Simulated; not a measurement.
Structure: a 5-atom cell of As2Te3 built on the tetradymite structure (relaxed group R-3m), at its r2SCAN+rVV10 minimum. It is trigonal, R-3m (No. 166); a = 4.044 Å, c = 29.928 Å in the conventional setting, 28.25 Å³ an atom. As has 6 Te at 2.83–2.97 Å; Te has 3 As at 2.83 Å; Te has 6 As at 2.97 Å.

```cif
data_structure
_symmetry_space_group_name_H-M 'P 1'
_symmetry_Int_Tables_number 1
_cell_length_a 10.2456
_cell_length_b 10.2456
_cell_length_c 10.2456
_cell_angle_alpha 22.762
_cell_angle_beta 22.762
_cell_angle_gamma 22.762
_cell_volume 141.26
loop_
_atom_site_label
_atom_site_type_symbol
_atom_site_fract_x
_atom_site_fract_y
_atom_site_fract_z
_atom_site_occupancy
As1 As 0.60520 0.60520 0.60520 1
As2 As 0.39480 0.39480 0.39480 1
Te1 Te 0.78150 0.78150 0.78150 1
Te2 Te 0.21850 0.21850 0.21850 1
Te3 Te 0.00000 0.00000 0.00000 1
```

The questions ask for values computed with an electronic-structure code on this geometry. Values at 0 K without nuclear motion; no magnetic order is allowed, and the phase may be a hypothetical one.

Given (8×8×8 mesh): r2SCAN gives an indirect gap of 0.31 eV, from k = (0.312, 0.432, 0.432) to k = (0.318, 0.417, 0.417); the least direct gap is 0.34 eV at k = (0.318, 0.417, 0.417).

Task: Estimate the gap with PBE+SOC on 8×8×8.

Result: The PBE+SOC gap is indirect, 0.14 eV (k = (0.312, 0.432, 0.432) to k = (0.318, 0.417, 0.417)), below the direct gap of 0.15 eV at k = (0.318, 0.417, 0.417). Least and direct gap differ so little that the kind isn't settled. The gap differs by -0.17 eV from r2SCAN's.

Task: Estimate the gap with HSE06 on 4×4×4.

Result: With HSE06 the valence top lies at k = (0.312, 0.432, 0.432) and the conduction bottom at k = (0.318, 0.417, 0.417), 0.51 eV higher; the smallest vertical gap, at k = (0.318, 0.417, 0.417), is 0.54 eV. The gap differs by +0.20 eV from r2SCAN's.

Task: What does PBE0 give for the gap (4×4×4 mesh)?

Result: The PBE0 gap is indirect, 0.84 eV (k = (0.312, 0.432, 0.432) to k = (0.318, 0.417, 0.417)), below the direct gap of 0.89 eV at k = (0.318, 0.417, 0.417). The gap differs by +0.53 eV from r2SCAN's.

Only the levels marked +SOC include spin-orbit coupling.

Where an edge lies off the special points, it is a point of the mesh or the k point where a search put PBE's edge or least direct gap, reused for the other functionals, whose own edges may lie a little apart.

Coordinates of k points refer to the reciprocal vectors of the primitive cell of the runs.

PBE's own run along the path (0.37 eV) came before the search for the edges and missed one, so it isn't listed.

Time and hardware: 7 timed runs behind this (inputs of 5 atoms) took 12 s to 2.1 min of wall time each (median 48 s), on 2 threads of AMD EPYC 7R13 (Zen 3), plus one NVIDIA H100 GPU for 3 of the runs. For example: PBE band structure, 12 s on 2 threads; r2SCAN single point, 18 s on 2 threads; PBE0 single point, 70 s on one NVIDIA H100 GPU, with 2 threads; HSE06 single point, 1.7 min on one NVIDIA H100 GPU, with 2 threads; r2SCAN+rVV10 relaxation, 2.1 min on 2 threads. Launch command of the longest: `dft run input.yaml --threads 2 --pin off --max-ram 18432MiB --backend cpu --events-out ev --progress --plain --runs-dir out`. Each time covers all that its run computed. The hosts were shared with other jobs. The program was a development build.
